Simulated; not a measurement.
Computed with DFT PBE, scalar-relativistic, plane waves, PAW. All cells share a 420 eV cutoff and Γ-centred k meshes spaced at most about 0.3 Å⁻¹ (about 0.25 or finer for metals, 2π included). No spin polarisation.

Temperature and zero-point effects are left out.

Two relaxed structures of MgCd₂SO₂:

A.

```yaml
crystal:
  lattice:
    - [4.21836, 0.00000, 0.00000]
    - [0.00000, 4.21836, 0.00000]
    - [0.00000, 0.00000, 5.55421]
  atoms:
    - { symbol: Mg, position: [0.00000, 0.00000, 0.50000] }
    - { symbol: Cd, position: [0.50000, 0.50000, 0.74235] }
    - { symbol: Cd, position: [0.50000, 0.50000, 0.25765] }
    - { symbol: S, position: [0.00000, 0.00000, 0.00000] }
    - { symbol: O, position: [0.50000, 0.00000, 0.00000] }
    - { symbol: O, position: [0.00000, 0.50000, 0.00000] }
```

B.

```yaml
crystal:
  lattice:
    - [-2.12761, 2.12761, 5.48383]
    - [2.12761, -2.12761, 5.48383]
    - [2.12761, 2.12761, -5.48383]
  atoms:
    - { symbol: Mg, position: [0.50000, 0.50000, 0.00000] }
    - { symbol: Cd, position: [0.75000, 0.25000, 0.50000] }
    - { symbol: Cd, position: [0.25000, 0.75000, 0.50000] }
    - { symbol: S, position: [0.00000, 0.00000, 0.00000] }
    - { symbol: O, position: [0.32213, 0.32213, 0.00000] }
    - { symbol: O, position: [0.67787, 0.67787, 0.00000] }
```

Task: Which would you expect to be lower, and how large is the difference?

Result: B is lower, by 0.94 eV/atom. A has space group P4/mmm (No. 123), 16.5 Å³/atom and no gap on its mesh; B has space group I4/mmm (No. 139), 16.5 Å³/atom and a gap of 0.19 eV. Counting O or S atoms around Cd and Mg (for each partner element, those within 1.25 times its shortest distance or 1.15 times the sum of covalent radii, where it is the nearest in units of that sum or under 1.3; a plus sign parts groups by distance over the sum of covalent radii; the shortest distance is added where it exceeds 1.18 times the sum of covalent radii), A has Mg 2, Cd 4 from 2.5 Å and B has Mg 2+4, Cd 4. Both come from invented guesses.

Kohn–Sham gaps at this level usually fall short of measured ones. Cells relaxed within their symmetry can be saddle points.
